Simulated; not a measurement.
All numbers below come from DFT PBE, scalar-relativistic, plane waves, PAW. All cells share a 420 eV cutoff and Γ-centred k meshes spaced at most about 0.3 Å⁻¹ (about 0.25 or finer for metals, 2π included). No spin polarisation.

Temperature and zero-point effects are left out.

Compare these two cells of W3C2, each relaxed at this level.

1.

Space group Immm (No. 71). a = 3.005 Å, b = 4.328 Å, c = 8.986 Å, α = 90.00°, β = 90.00°, γ = 90.00°
| atom | site | symmetry | x | y | z |
| --- | --- | --- | --- | --- | --- |
| W | 2d | mmm | 0.0000 | 0.5000 | 0.0000 |
| W | 4j | mm2 | 0.5000 | 0.0000 | 0.8450 |
| C | 4i | mm2 | 0.5000 | 0.5000 | 0.8272 |

2.

Space group P-3m1 (No. 164). a = 3.030 Å, b = 3.030 Å, c = 7.391 Å, α = 90.00°, β = 90.00°, γ = 120.00°
```csv
atom,site,symmetry,x,y,z
W,1a,-3m.,0.0000,0.0000,0.0000
W,2d,3m.,0.3333,0.6667,0.6590
C,2d,3m.,0.3333,0.6667,0.1779
```

Problem. Which is lower in energy, and by how much?

Solution. Cell 1 is lower, by 58 meV/atom. Cell 1 has space group Immm (No. 71), 11.7 Å³/atom and no gap on its mesh; cell 2 has space group P-3m1 (No. 164), 11.7 Å³/atom and no gap. Counting C atoms around W (those within 1.25 times the shortest such distance or 1.15 times the sum of covalent radii, 1.27 where that leaves under three; a slash parts the counts of unlike sites), cell 1 has W 4 and cell 2 has W 3/6. Even the lower one lies +0.08 eV/atom against the reference forms of the elements (uncorrected), so neither is stable at this level. In cell 1, W on a site of symmetry mmm is surrounded by 4 C at 2.16 Å and 12 W at 2.98–3.10 Å; around W on a site of symmetry mm2 lie 4 C at 2.16–2.17 Å, 1 W at 2.78 Å and 11 W at 2.98–3.14 Å; C is surrounded by 6 W at 2.16–2.17 Å. In cell 2, around W on a site of symmetry -3m lie 6 C at 2.19 Å; around W on a site of symmetry 3m lie 3 C at 2.12 Å and 12 W at 2.93–3.07 Å; around C lie 6 W at 2.12–2.19 Å. Origin: cell 1, invented, then shaken at random and relaxed again; cell 2, invented. The lowest form computed isn't among them: it has the anti-corundum type, space group R-3c (No. 167), 11.8 Å³/atom and lies 8 meV/atom below the best shown.

These runs have no spin–orbit coupling, which can matter for W. Cells relaxed within their symmetry can be saddle points. Some types were kept out of the candidates beforehand, so the set may lack a known form.
